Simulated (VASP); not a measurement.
Cu2Mo:

```xyz
12
Lattice="6.2422 -0.0481 -0.0274 -0.0241 3.2198 -0.0311 -0.0350 -0.0794 7.9647" Properties=species:S:1:pos:R:3 pbc="T T T"
Cu    6.1321    1.5655    4.5563
Cu    3.1711    1.5424    4.5974
Cu    1.4403    3.1061    3.2555
Cu    4.6235   -0.0553    3.3966
Cu    6.1760    1.5883    2.1221
Cu    3.1670    1.5694    2.1111
Cu    1.5149    3.1363    5.7092
Cu    4.6847    3.0507    5.7828
Mo   -0.0416    1.4183    7.2827
Mo    3.1012    1.4939    7.3726
Mo    1.5244    3.1756    0.6396
Mo    4.5846   -0.0319    0.5424
```

The cell was built by a generator and needn't be a form met in nature.

* Program: VASP 6.6.1
* Task: relaxation of cell and atoms
* Functional: PBE
* Potentials or basis: VASP PAW PBE potentials, release 64 (Cu, Mo_sv)
* Cutoff: 520 eV
* k mesh: 4 × 7 × 3
* Occupations: gaussian, width 0.15 eV
* Spin: no spin polarisation

At the start: pressure 7.4 GPa; volume 13.34 Å³/atom.

Q: How do energy, volume and symmetry change on relaxing?

A: Over 34 steps the energy falls by 52.5 meV/atom and the volume is 13.71 Å³/atom (+2.8 %); space group P2_1/m (No. 11, to 0.05 Å).

Step by step:
```csv
step,energy change (eV),largest force (eV/Å),pressure (GPa),volume (Å³)
1,0.0000,2.2694,7.40,160.05
2,-0.1255,0.9889,-9.45,174.72
3,-0.3832,0.6417,-2.77,167.68
4,-0.5165,0.4716,0.08,164.70
5,-0.5242,0.5327,0.86,163.93
6,-0.5711,0.3122,0.11,164.68
7,-0.5852,0.2114,-0.52,165.36
8,-0.5976,0.1720,0.34,164.37
9,-0.5981,0.1642,0.56,164.16
10,-0.6061,0.1027,0.01,164.81
11,-0.6062,0.1154,-0.23,164.90
12,-0.6096,0.0987,-0.06,164.61
13,-0.6103,0.1212,0.25,164.40
14,-0.6133,0.1154,0.04,164.61
15,-0.6151,0.1343,-0.20,164.83
16,-0.6145,0.2020,-0.53,165.27
17,-0.6156,0.1610,-0.31,164.99
18,-0.6190,0.1412,-0.02,164.76
19,-0.6207,0.1230,0.22,164.55
20,-0.6186,0.1788,0.57,164.14
21,-0.6210,0.1200,0.40,164.47
22,-0.6235,0.0927,-0.26,164.92
23,-0.6235,0.0954,-0.18,164.91
24,-0.6253,0.0754,-0.11,164.70
25,-0.6267,0.0666,0.43,164.26
26,-0.6277,0.0606,0.26,164.48
27,-0.6279,0.0857,-0.03,164.80
28,-0.6286,0.0415,-0.07,164.84
29,-0.6289,0.0364,0.03,164.88
30,-0.6287,0.0915,-0.25,164.95
31,-0.6289,0.0474,-0.12,164.90
32,-0.6295,0.0331,-0.02,164.74
33,-0.6296,0.0317,-0.11,164.68
34,-0.6297,0.0271,0.13,164.55
```

Final structure:
```cif
data_structure
_symmetry_space_group_name_H-M 'P 1'
_symmetry_Int_Tables_number 1
_cell_length_a 6.3133
_cell_length_b 3.1792
_cell_length_c 8.2010
_cell_angle_alpha 90.046
_cell_angle_beta 91.433
_cell_angle_gamma 89.994
_cell_volume 164.55
loop_
_atom_site_label
_atom_site_type_symbol
_atom_site_fract_x
_atom_site_fract_y
_atom_site_fract_z
_atom_site_occupancy
Cu1 Cu 0.00109 0.49458 0.57840 1
Cu2 Cu 0.50091 0.49463 0.57850 1
Cu3 Cu 0.24594 0.99477 0.42121 1
Cu4 Cu 0.74582 0.99543 0.42077 1
Cu5 Cu 0.99191 0.49499 0.27089 1
Cu6 Cu 0.49081 0.49516 0.27089 1
Cu7 Cu 0.25574 0.99517 0.72869 1
Cu8 Cu 0.75511 0.99483 0.72844 1
Mo1 Mo 0.01604 0.49535 0.91650 1
Mo2 Mo 0.51656 0.49554 0.91680 1
Mo3 Mo 0.23042 0.99522 0.08250 1
Mo4 Mo 0.73060 0.99508 0.08312 1
```

Time and hardware: the PBE cell relaxation behind this (12 atoms in its input) needed 24 min of wall time on 4 MPI ranks of Intel Xeon Platinum 8488C (Sapphire Rapids). Launch command: `mpirun -np 4 vasp_std > vasp.out`. The host was shared with other jobs.
